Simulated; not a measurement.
All numbers below come from an electronic-structure code, DFT PBE, scalar-relativistic, plane waves, PAW. Settings: cutoff 420 eV, Γ-centred meshes spaced at most about 0.3 Å⁻¹, and about 0.25 Å⁻¹ or finer for metals (2π included), Gaussian smearing. No spin polarisation.

Temperature and zero-point effects are left out.

Two relaxed structures of Ta₂AlC₂N:

1.

```
CELL_PARAMETERS angstrom
-2.24598 2.24598 3.60992
2.24598 -2.24598 3.60992
2.24598 2.24598 -3.60992
ATOMIC_POSITIONS crystal
Ta 0.75000 0.25000 0.50000
Ta 0.25000 0.75000 0.50000
Al 0.00000 0.00000 0.00000
C 0.32055 0.32055 0.00000
C 0.67945 0.67945 0.00000
N 0.50000 0.50000 0.00000
```

2.

```
CELL_PARAMETERS angstrom
3.08320 -3.55296 0.00000
3.08320 3.55296 0.00000
0.00000 0.00000 3.20187
ATOMIC_POSITIONS crystal
Ta 0.00000 0.50000 0.50000
Ta 0.50000 0.00000 0.50000
Al 0.50000 0.50000 0.00000
C 0.22587 0.77413 0.00000
C 0.77413 0.22587 0.00000
N 0.00000 0.00000 0.50000
```

Problem. Which is lower in energy, and by how much?

Solution. Cell 1 is lower, by 27 meV/atom. Cell 1 has space group I4/mmm (No. 139), 12.1 Å³/atom and no gap on its mesh; cell 2 has space group Cmmm (No. 65), 11.7 Å³/atom and no gap. Counting C or N atoms around Al and Ta (for each partner element, those within 1.25 times its shortest distance or 1.15 times the sum of covalent radii, where it is the nearest in units of that sum or under 1.3; a plus sign parts groups by distance over the sum of covalent radii), cell 1 has Ta 4+4, Al 2 and cell 2 has Ta 6, Al 2. The lower one is the more open, so pressure narrows the difference. Even the lower one lies +0.46 eV/atom against the reference forms of the elements (uncorrected), so neither is stable at this level. Both come from invented guesses. The lowest form computed isn't among them: it has space group I4/mmm (No. 139), 14.3 Å³/atom and lies 0.47 eV/atom below the best shown.

For metals, differences of a few meV/atom aren't resolved. Spin–orbit coupling, which can matter for Ta, is left out. Cells relaxed within their symmetry can be saddle points. Some structure types and database cells were kept out of the candidates from the start, so a known form may be missing.
